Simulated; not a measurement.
**Calculated with an electronic-structure code: ThPb3, settings compared**

input.yaml:

```yaml
crystal:
  lattice:
    - [5.203973, 0.0, 0.0]
    - [0.0, 5.203973, 0.0]
    - [0.0, 0.0, 5.203973]
  atoms:
    - { symbol: Th, position: [0.0, 0.0, 0.0] }
    - { symbol: Pb, position: [0.0, 0.5, 0.5] }
    - { symbol: Pb, position: [0.5, 0.0, 0.5] }
    - { symbol: Pb, position: [0.5, 0.5, 0.0] }
  symmetry: { tolerance: 0.0003 }
kpoints:
  mp_grid: { grid: [4, 4, 4], shift: [0, 0, 0] }
magnetization:
  spin_polarized: false
scf:
  occupations: { method: fermi_dirac }
hamiltonian:
  pseudopotentials: { kind: paw }
  xc: pbe
basis:
  ecutwfc: 420
output:
  forces: true
  stress: true
  eigenvalues: true
```

Launch command:

```bash
dft run input.yaml --threads 1 --pin off --max-ram 2560MiB --backend cpu --events-out ev --progress --plain --runs-dir out
```

Origin of the cell: a known structure type with other elements, at an estimated volume, so it need not be a known compound.

The smearing width isn't typed, so it takes its default of 0.1 eV.

Output of this run (shortened):

```
Pseudopotentials: kind: paw
Pseudopotential: Th, paw, valence charge 12, recommended cutoff 420 eV (normal), Th.paw
Pseudopotential: Pb, paw, valence charge 14, recommended cutoff 420 eV (normal), Pb.paw
Functional definition: PBE
  exchange = pbe_x(kappa = kappa, mu = beta*pi^2/3)
  correlation = pbe_c(beta = beta)
Crystal: 4 atoms, lattice volume = 140.931 Å³
Basis set: ecut = 420 eV, 2777 PW (Γ), exchange–correlation on 72×72×72 points (8 copies of the dense FFT grid, shifted against one another)
Bands: 33, of which v1, the nominal top of the filled ones, is band 27 counted from 1 (26 counted from 0)
Symmetry: 48 space group operations
Space group: Pm-3m (ITA 221), of the structure as read, at distance tolerance 1.6e-3 Å
k-points: 10 of 64
[… 4 lines left out …]
Initial density: superposition of atomic densities (neutral atoms: chi_scale 0, normalization atom), corrected by the library's trained network
Functional: x = pbe(κ = 0.804, μ = 0.219515), c = pbe(β = 0.066725)
SCF iter   1: F=—  HF=-48953.361021 eV  Δρ=3.70e-3  dr2=7.52e-2
SCF iter   2: F=—  HF=-48953.353352 eV  Δρ=1.78e-3  dr2=1.11e-2
SCF iter   3: F=—  HF=-48953.352549 eV  Δρ=7.25e-4  dr2=1.24e-3
SCF iter   4: F=—  HF=-48953.352343 eV  Δρ=1.45e-4  dr2=8.46e-5
SCF iter   5: F=—  HF=-48953.352334 eV  Δρ=4.29e-5  dr2=4.62e-6
SCF iter   6: F=—  HF=-48953.352334 eV  Δρ=1.52e-5  dr2=7.75e-7
SCF iter   7: F=-48953.352334 eV  HF=-48953.352334 eV  Δρ=5.18e-6  dr2=7.59e-8
SCF 1 converged in 7 iterations: F = -48953.352334 eV  dr2 = 7.59e-8
SCF converged after 7 iterations
Free energy (F): -48953.352334 eV
Harris-Foulkes:  -48953.352334 eV  (|F-HF|=2.19e-8)
Internal energy: -48953.217754 eV  (E = F + TS)
E sigma→0 (E₀):  -48953.285044 eV
Entropy (-TS):   -0.134580 eV (-33.645 meV/atom)
Fermi energy:    10.289379 eV
--- Per-component energies (eV) ---
  E_band       = -198.486921
  E_kinetic    = 1084.126707
  E_local      = -3729.744274  (includes V_loc(G=0)·N_el)
  E_nonlocal   = 1209.257971
  E_hartree    = 1431.812054
  E_xc         = -1044.313484
  E_vxc        = -566.376677  (∫ρ·V_xc dr)
  E_paw        = -43270.756048  (= ΣΔE_a)
  E_vpaw       = -1059.378115  (= ΣTr[D̂ρ^β])
  E_aug_tail   = 0.000137  (compensation charges beyond the density's cutoff)
  E_ewald      = -4633.600817
  E_smearing   = -0.134580  (= −TS)
  Σ components = -48953.352334   (vs F -48953.352334, Δ=0.00e0)
--- Forces (eV/Å), atoms counted from 1 ---
  atom   1  Th    -0.000000    -0.000000    -0.000000
  atom   2  Pb     0.000000     0.000000     0.000000
  atom   3  Pb     0.000000    -0.000000     0.000000
  atom   4  Pb     0.000000     0.000000     0.000000
  max |Σ_I F_I| component: 0.0 eV/Å
--- Stress (GPa, compression-positive) ---
       -6.313826       0.000000      -0.000000
       -0.000000      -6.313826       0.000000
        0.000000       0.000000      -6.313826
  P = ⅓ Tr σ = -6.3138 GPa (-63.138 kbar)
```

The same input was run again with these changes:

1. `scf.convergence.dr2_threshold` default → 1.0e-05; `hamiltonian.hubbard` default → { sites: [{ species: Th, l: f, u_eff: 1.0 }], double_counting: fll }
2. `crystal.symmetry` { tolerance: 0.0003 } → { detect: false }; `kpoints.mp_grid.grid` [4, 4, 4] → [6, 6, 6]
3. `hamiltonian.hubbard` default → { sites: [{ species: Th, l: f, u_eff: 6.0 }], double_counting: fll }
4. `basis.ecutwfc` 420 → "120 eV"; `scf.max_iter` default → 100

```tsv
run	end	SCF iterations	P (GPa)	max force component (eV/Å)	moment (μB)	ΔE(σ→0) (meV/atom)
base	converged	7	-6.31	0.000	–	0
1	converged	8	-6.08	0.000	–	–
2	converged	7	-6.54	0.000	–	-7.01
3	converged	9	-4.80	0.000	–	–
4	converged	9	-26.72	0.000	–	70777.76
```

Energies are compared only where functional, datasets, charge and starting cell are the same.

Not properties of the system: run 1 (too coarse or loose: `scf.convergence.dr2_threshold` = 1.0e-05), run 4 (a cutoff far too low).

Caveats of the base run: no spin-orbit coupling, though heavy elements are present; the k mesh is coarse if the cell is a metal.

Run 1: the SCF threshold is loose for forces.
Run 4: the cutoff lies below the datasets' advice.

Time of the base run: 3.8 s of wall time on 1 CPU thread(s) of a shared host, from the program's own first density.
